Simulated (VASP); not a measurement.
# MgS, band structure: which settings are enough?

MgS, F-43m (no. 216), 2 atoms in the cell. PBEsol; PAW potentials S, Mg (PBE set). VASP 6.6.1.

Wanted: band energies at the path's corners within 0.1 eV; smallest gap over path and mesh within 0.05 eV.

What the run is for: bands; Route: KPOINTS_OPT.

Caution: the series after EDIFF ran at its loose choice, so their scatter is partly unfinished convergence.

Band energies at the path's corners: the two highest filled and two next bands alone, counted from the valence top.

POSCAR:
```
MgS
1.0
    0.0000000000      2.8331200468      2.8331200468
    2.8331200468      0.0000000000      2.8331200468
    2.8331200468      2.8331200468      0.0000000000
S Mg
1 1
Direct
    0.2500000000      0.2500000000      0.2500000000
    0.0000000000      0.0000000000      0.0000000000
```

The series start from Plane-wave cutoff (eV): 300; k-point mesh: 6 × 6 × 6; Electronic threshold (eV): 1e-6; Precision mode (PREC): Accurate; Bands in all (NBANDS): 16; Aspherical gradient terms in the spheres (LASPH): yes. Each series keeps the choices made before it, and each single choice may use up half of a tolerance.

## Plane-wave cutoff (eV)

| Plane-wave cutoff (eV) | Band energies at the path's corners, largest deviation (eV) | Smallest gap over path and mesh (eV) | Time (s) |
|---|---|---|---|
| 210 | 0.04 | 3.272 | 16 |
| 260 | 0.02 | 3.278 | 14 |
| 300 | 0.01 | 3.284 | 18 |
| 340 | 0.00 | 3.284 | 16 |
| 420 | 0.00 | 3.284 | 34 |
| 520 (reference) | 0.00 | 3.284 | 58 |

Chosen: 210, the loosest value from which every tighter one stays within half of the tolerance.

## k-point mesh

| k-point mesh | Band energies at the path's corners, largest deviation (eV) | Smallest gap over path and mesh (eV) | Time (s) |
|---|---|---|---|
| 2 × 2 × 2 | 0.20 | 3.157 | 12 |
| 3 × 3 × 3 | 0.04 | 3.246 | 11 |
| 4 × 4 × 4 | 0.01 | 3.267 | 14 |
| 5 × 5 × 5 | 0.00 | 3.271 | 15 |
| 6 × 6 × 6 | 0.00 | 3.272 | 16 |
| 7 × 7 × 7 | 0.00 | 3.272 | 14 |
| 9 × 9 × 9 (reference) | 0.00 | 3.273 | 20 |

Chosen: 4 × 4 × 4.

## Electronic threshold (eV)

| Electronic threshold (eV) | Band energies at the path's corners, largest deviation (eV) | Smallest gap over path and mesh (eV) | Time (s) |
|---|---|---|---|
| 0.001 | 0.00 | 3.263 | 5.4 |
| 0.0001 | 0.00 | 3.263 | 6.4 |
| 1e-5 | 0.00 | 3.267 | 7.2 |
| 1e-6 | 0.00 | 3.267 | 7.6 |
| 1e-7 (reference) | 0.00 | 3.267 | 8.1 |

Chosen: 0.001.

## Precision mode (PREC)

| Precision mode (PREC) | Band energies at the path's corners, largest deviation (eV) | Smallest gap over path and mesh (eV) | Time (s) |
|---|---|---|---|
| SingleN | 0.01 | 3.262 | 2.9 |
| Normal | 0.00 | 3.263 | 3.1 |
| Accurate (reference) | 0.00 | 3.263 | 5.4 |

Chosen: SingleN.

## Bands in all (NBANDS)

| Bands in all (NBANDS) | Band energies at the path's corners, largest deviation (eV) | Smallest gap over path and mesh (eV) | Time (s) |
|---|---|---|---|
| 6 | 0.02 | 3.245 | 1.8 |
| 7 | 0.01 | 3.246 | 1.9 |
| 8 | 0.01 | 3.247 | 2.0 |
| 10 | 0.01 | 3.251 | 2.3 |
| 16 | 0.00 | 3.262 | 2.9 |
| 26 (reference) | 0.00 | 3.257 | 3.5 |

Chosen: 6.

## Aspherical gradient terms in the spheres (LASPH)

| Aspherical gradient terms in the spheres (LASPH) | Band energies at the path's corners, largest deviation (eV) | Smallest gap over path and mesh (eV) | Time (s) |
|---|---|---|---|
| yes | 0.00 | 3.245 | 1.8 |
| no | 0.00 | 3.245 | 1.1 |

Chosen: yes; no would be accurate enough too and is faster here.

## All choices together

| Input | Band energies at the path's corners, largest deviation (eV) | Smallest gap over path and mesh (eV) | Time (s) |
|---|---|---|---|
| the program's defaults (naive) | 0.01 | 3.269 | 5.1 |
| chosen settings | 0.05 | 3.245 | 1.8 |
| reference settings throughout | 0.00 | 3.285 | 242 |

The tolerance is met.

## The input

INCAR:
```
SYSTEM = MgS
  ALGO = Normal
  EDIFF = 0.001
  EFERMI = MIDGAP
  ENCUT = 210
  GGA = PS
  GGA_COMPAT = .False.
  ISMEAR = 0
  LASPH = .True.
  LCHARG = .False.
  LREAL = .False.
  LWAVE = .False.
  NBANDS = 6
  NELM = 120
  PREC = SingleN
  SIGMA = 0.03
```

KPOINTS:
```
Automatic mesh
0
Gamma
  4 4 4
  0 0 0
```

KPOINTS_OPT:
```
path GXWKGLUWLK,UX
5
line-mode
reciprocal
 0.0000000000  0.0000000000  0.0000000000  G
 0.5000000000  0.0000000000  0.5000000000  X

 0.5000000000  0.0000000000  0.5000000000  X
 0.5000000000  0.2500000000  0.7500000000  W

 0.5000000000  0.2500000000  0.7500000000  W
 0.3750000000  0.3750000000  0.7500000000  K

 0.3750000000  0.3750000000  0.7500000000  K
 0.0000000000  0.0000000000  0.0000000000  G

 0.0000000000  0.0000000000  0.0000000000  G
 0.5000000000  0.5000000000  0.5000000000  L

 0.5000000000  0.5000000000  0.5000000000  L
 0.6250000000  0.2500000000  0.6250000000  U

 0.6250000000  0.2500000000  0.6250000000  U
 0.5000000000  0.2500000000  0.7500000000  W

 0.5000000000  0.2500000000  0.7500000000  W
 0.5000000000  0.5000000000  0.5000000000  L

 0.5000000000  0.5000000000  0.5000000000  L
 0.3750000000  0.3750000000  0.7500000000  K

 0.6250000000  0.2500000000  0.6250000000  U
 0.5000000000  0.0000000000  0.5000000000  X
```

Commands:
```
cat potpaw_PBE.64/S/POTCAR potpaw_PBE.64/Mg/POTCAR > POTCAR
mpirun -np 1 vasp_std > vasp.out
```

The naive input happens to agree within the tolerance here, in 5.1 s.

Limits: PBEsol gaps are mostly well below measured ones; 5 points a segment give these numbers, but are too few to draw the bands.

The chosen input took VASP 6.6.1 1.8 s on 1 core (Intel Xeon Platinum 8259CL @ 2.50GHz (Skylake/Cascade Lake)), a shared host.

## An input that fails: damping step far too long

It ends without the result that was asked for.

Changes against the starting input:
```
- ALGO = Normal
- NELM = 120
+ ALGO = Damped
+ NELM = 87
+ TIME = 4.0
```
